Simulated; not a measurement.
## TiS₃, before and after

The cell of TiS₃ is invented: random cell by space group and Wyckoff sites (Fm-3m, No. 225). Lengths were set from tabulated atomic sizes, so they are only a guess.

start:

Space group Fm-3m (No. 225). a = 6.817 Å, b = 6.817 Å, c = 6.817 Å, α = 90.00°, β = 90.00°, γ = 90.00°
```csv
atom,site,symmetry,x,y,z
Ti,4b,m-3m,0.5000,0.0000,0.0000
S,8c,-43m,0.2500,0.7500,0.7500
S,4a,m-3m,0.0000,0.0000,0.0000
```

All numbers below come from DFT PBE, scalar-relativistic, plane waves, PAW. Cutoff 420 eV, Gaussian smearing, Γ-centred meshes. Cell and atoms relax first on a coarse mesh and then on a finer one. In between, the cell is made exact in the group found at 0.06 Å. In metals the finer mesh still leaves noise of several meV/atom or more. The steps can't lower the symmetry of their start. Collinear spin, starting moments Ti 1.0 μB; they died out on the coarse mesh, so the last step has no spin.

end:

Space group Fm-3m (No. 225). a = 6.248 Å, b = 6.248 Å, c = 6.248 Å, α = 90.00°, β = 90.00°, γ = 90.00°
```tsv
atom	site	symmetry	x	y	z
Ti	4b	m-3m	0.5000	0.0000	0.0000
S	8c	-43m	0.2500	0.7500	0.7500
S	4a	m-3m	0.0000	0.0000	0.0000
```

The symmetry stays Fm-3m (No. 225). The end has the BiF3 (D0_3) type. The volume per atom shrinks by 23.0 %, from 19.8 to 15.2 Å³. The shortest distance goes from 2.95 Å (Ti–S and S–S) to 2.71 Å (Ti–S and S–S). The energy falls by about 0.30 eV/atom (the start's value is from the coarse mesh).

```
Volume per atom                             : 15.24 Å³
Density                                     : 3.92 g/cm³
Formation energy                            : −0.01 eV/atom
Gap on the 14×14×14 mesh of the 4-atom cell : 0 eV (a metal)
```

The zero of energy is the elements' standard structures at the same level; no fitted shifts are applied. The formation energy is too near zero to say whether this cell lies below the elements.

The last run used Gaussian smearing of 0.10 eV. For metals, differences of a few meV/atom aren't resolved. The reference form of S is held partly by dispersion forces, which this level lacks. Symmetry constrained the relaxation, so the result can be a saddle point. In all, the 4 runs took 52 s on 1 thread of Arm Neoverse V1, with other jobs on the host.
